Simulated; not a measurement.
Input

```yaml
crystal:
  lattice:
    - [3.952890685, 0.0, 0.0]
    - [-1.9764453425, 3.4233037516, 0.0]
    - [0.0, 0.0, 6.4693548224]
  atoms:
    - { symbol: La, position: [0.3333333333, 0.6666666667, 0.25], spin: 0.335 }
    - { symbol: La, position: [0.6666666667, 0.3333333333, 0.75], spin: 0.335 }
hamiltonian:
  xc: r2scan
  pseudopotentials:
    kind: paw
    paw:
      La: "pseudopotentials/La.paw"
basis:
  ecutwfc: 500
  fft_grid_basis: typed
kpoints:
  mp_grid: { grid: [16, 16, 9], shift: [0, 0, 0] }
magnetization:
  spin_polarized: true
scf:
  occupations: { method: fermi_dirac, width: 0.05 }
output:
  stress: true
  write_density: true
  write_potential: true
  elf: true
  volumetric_format: npy
```

Output

```
Engine: dft, x86_64-unknown-linux-gnu
Pseudopotentials: kind: paw
Pseudopotential: La, paw, valence charge 11, recommended cutoff 500 eV (meta_gga) 
Functional definition: r2SCAN
  parameter k0 = 0.174
  parameter k1 = 0.065
  parameter a1 = 4.9479
  exchange = r2scan_x(k0 = k0, k1 = k1, a1 = a1)
  correlation = r2scan_c
Crystal: 2 atoms, lattice volume = 87.543 Å³
Basis set: ecut = 500 eV, 2237 PW (Γ), exchange–correlation on 120×120×192 points (64 copies of the dense FFT grid, shifted against one another)
Bands: 16, of which v1, the nominal top of the filled ones, is band 11 counted from 1 (10 counted from 0)
Symmetry: 24 space group operations
Space group: P63/mmc (ITA 194), of the structure as read, at distance tolerance 4.4e-5 Å
Magnetic group: BNS 194.263 (UNI 1493), of the structure as read, at distance tolerance 4.4e-5 Å
k-points: 150 of 2304
Non-local potential: La, projectors of the file, l = 0: 3, l = 1: 2, l = 2: 2, l = 3: 3
PAW form: soft (Blöchl's): semilocal exchange-correlation on the pseudo side does not see the compensation charge
PAW frozen core: La, regenerated for the run's functional (the file was generated under x = pbe(κ = 0.804, μ = 0.2195149727645171), c = pbe(β = 0.06672455060314922))
PAW one-centre angular grid: La, 974 points (default); XC on 160 Gauss nodes
Initial density: superposition of atomic densities (chi_scale 0.1, normalization cell)
Starting moments: Σ|m| = 0.67 μB on 2 of 2 sites
Initial wavefunctions: pseudopotential atomic-orbital guess
Functional: x = r2scan, c = r2scan; τ floored in thin density (d = 2e-4 eV/Å³)
iter 1 solved again at ethr=2.37e-3 eV; its pass at ethr=3.10e-3 eV (dr2=5.22e-1 eV) is discarded
SCF iter   1: F=—  HF=-12529.162572 eV  |F-HF|=—  |Δ(HF+E_count)|=         —  Δρ=1.77e-2 (↑1.77e-2 ↓5.81e-3)  dr2=5.63e-1  dr2_τ=1.31e-3  dr2_m=3.61e-2  M=0.341 μB ∫|m|=0.341 μB  β_m=0.61  ethr=2.37e-3  ⟨swp⟩=2.7  Hψ=35665  notcnv=0
Mixer restart at iter 1: flushing history
spin=Collinear: Kerker preconditioning applied to the charge; magnetization (m = ρ↑ − ρ↓) channel mixes plain (no charge-response kernel on spin).
SCF iter   2: F=—  HF=-12529.202844 eV  |F-HF|=—  |Δ(HF+E_count)|=   4.03e-2  Δρ=1.08e-2 (↑1.08e-2 ↓5.76e-3)  dr2=2.83e-1  dr2_τ=1.65e-3  dr2_m=6.19e-3  M=0.338 μB ∫|m|=0.338 μB  β_m=0.30  ethr=2.37e-3  ⟨swp⟩=3.2  Hψ=8390  notcnv=0  κ⁻¹=1.0e0(r=1)
...
SCF iter  17: F=—  HF=-12529.248765 eV  |F-HF|=—  |Δ(HF+E_count)|=   4.34e-6  Δρ=8.63e-6 (↑7.54e-6 ↓8.63e-6)  dr2=9.74e-8  dr2_τ=1.05e-9  dr2_m=2.43e-8  M=1.476 μB ∫|m|=1.807 μB  β_m=1.00  ethr=3.69e-9  ⟨swp⟩=3.0  Hψ=9394  notcnv=0  defer=1  κ⁻¹=5.4e-5(r=8)
SCF iter  18: F=—  HF=-12529.248765 eV  |F-HF|=—  |Δ(HF+E_count)|=   2.83e-7  Δρ=3.68e-6 (↑3.68e-6 ↓3.53e-6)  dr2=2.02e-8  dr2_τ=3.04e-10  dr2_m=3.55e-9  M=1.478 μB ∫|m|=1.808 μB  β_m=1.00  ethr=4.43e-10  ⟨swp⟩=2.9  Hψ=8924  notcnv=0  defer=1  κ⁻¹=9.0e-6(r=8)
SCF iter  19: F=—  HF=-12529.248765 eV  |F-HF|=—  |Δ(HF+E_count)|=   8.47e-9  Δρ=2.46e-6 (↑1.88e-6 ↓2.46e-6)  dr2=2.39e-9  dr2_τ=9.86e-11  dr2_m=3.07e-9  M=1.478 μB ∫|m|=1.807 μB  β_m=1.00  ethr=9.20e-11  ⟨swp⟩=2.3  Hψ=8440  notcnv=0  defer=1  κ⁻¹=3.1e-6(r=8)
SCF iter  20: F=—  HF=-12529.248765 eV  |F-HF|=—  |Δ(HF+E_count)|=   6.38e-8  Δρ=1.07e-6 (↑5.82e-7 ↓1.07e-6)  dr2=1.53e-9  dr2_τ=1.25e-11  dr2_m=3.40e-10  M=1.478 μB ∫|m|=1.808 μB  β_m=1.00  ethr=1.09e-11  ⟨swp⟩=3.0  Hψ=9383  notcnv=0  κ⁻¹=5.2e-6(r=8)
SCF iter  21: F=-12529.248765 eV  HF=-12529.248765 eV  |F-HF|=1.18e-9  |Δ(HF+E_count)|=   5.62e-9  Δρ=4.27e-7 (↑3.08e-7 ↓4.27e-7)  dr2=2.54e-10  dr2_τ=1.60e-12  dr2_m=4.01e-11  M=1.478 μB ∫|m|=1.808 μB  ethr=6.94e-12  ⟨swp⟩=9.1  Hψ=36738  notcnv=0
SCF 1 converged in 21 iterations: F = -12529.248765 eV  dr2 = 2.54e-10
at 1 of the mixer's solves, the last at iteration 8, it left a direction of its history that read negative out of its fit and stepped the other way along it
the search or the solves at the SCF's close seem to have found levels that the self-consistency loop had missed (the run counts 1). By its estimate they hold under 1e-12 electrons; where the run keeps them, the occupations were computed again with them
this state was not tested for a lower state beside it, because the mixer in use, unlike msr1, does not test its closes by its own steps (another_mixer; see scf.mixing.algorithm and scf.lower_state_search)
SCF converged after 21 iterations
Magnetization: 1.4781 μB (11.7390 up, 10.2610 down)
Absolute magnetization: 1.8083 μB (∫|ρ↑−ρ↓|, with the PAW one-centre terms)
Spin contamination: 0.2158 ħ² per cell (⟨S²⟩ above its minimum at these occupations)
Per-site moments (μB) at R_I (Å): [(0.4853063937735504, 1.6305674075641976), (0.48530639377355034, 1.6305674075641976)]
Free energy (F): -12529.248765 eV
Harris-Foulkes:  -12529.248765 eV  (|F-HF|=1.18e-9)
Internal energy: -12529.227397 eV  (E = F + TS)
E sigma→0 (E₀):  -12529.238081 eV
Entropy (-TS):   -0.021368 eV (-10.684 meV/atom)
Fermi energy:    9.303669 eV
--- Per-component energies (eV) ---
  E_band       = -150.040126
  E_kinetic    = 380.184187
  E_local      = -772.999051  (includes V_loc(G=0)·N_el)
  E_nonlocal   = 186.277327
  E_hartree    = 240.812591
  E_xc         = -261.636753
  E_vxc        = -317.196726  (∫ρ·V_xc dr)
  E_paw        = -10874.108704  (= ΣΔE_a)
  E_vpaw       = -124.376479  (= ΣTr[D̂ρ^β])
  E_aug_tail   = 0.000000  (compensation charges beyond the density's cutoff)
  E_vtau       = 16.445286  (kinetic-family band-sum trace: ∫τ·v_τ [+ j·A + Jᵃ·Aᵃ] dr)
  E_ewald      = -1427.894019
  E_core_change = 0.137025  (= ΣΔE_core)
  E_smearing   = -0.021368  (= −TS)
  E_closure    = 0.000000  (closes the sum)
  Σ components = -12529.248765   (vs F -12529.248765, Δ=0.00e0)
--- Stress (GPa, compression-positive) ---
       -2.160342       0.000000       0.000000
       -0.000000      -2.160342       0.000000
        0.000000       0.000000      -2.094387
  P = ⅓ Tr σ = -2.1384 GPa (-21.384 kbar)
--- Band table (eV; the first three rows and the last of 300) ---
  k-point 0 ↑: bands = ["-25.2004", "-25.0848", "-8.9449", "-8.1050", "-8.1050", "-8.0166", "-7.9872", "-7.9872", "5.4825", "7.0866", "10.2857", "10.3827", "10.3827", "10.4419", "10.5871", "10.7056"]
  k-point 1 ↑: bands = ["-25.1970", "-25.0884", "-8.9194", "-8.1015", "-8.1015", "-8.0476", "-7.9908", "-7.9908", "5.5660", "7.1006", "10.1693", "10.3029", "10.3734", "10.3734", "10.5446", "10.6827"]
  k-point 2 ↑: bands = ["-25.1871", "-25.0986", "-8.8451", "-8.1355", "-8.0914", "-8.0914", "-8.0012", "-8.0012", "5.8051", "7.1239", "9.8946", "9.9555", "10.3572", "10.3572", "10.5477", "10.6204"]
  k-point 149 ↓: bands = ["-24.8878", "-24.8865", "-8.4368", "-8.4364", "-8.3225", "-8.2820", "-7.9391", "-7.9305", "8.6292", "8.7573", "9.2949", "9.3314", "10.6037", "10.6552", "10.7369", "10.7808"]
```

Run time: a run of the r2SCAN equation of state behind this (2 atoms in its input) took 55 s on 2 threads of Arm Neoverse V1, with a peak memory of 0.66 GiB. Command: `dft run input.yaml --threads 2 --pin off --max-ram 6144MiB --backend cpu --events-out ev --progress --plain --runs-dir out`. The host was shared with other jobs. The program was a development build.
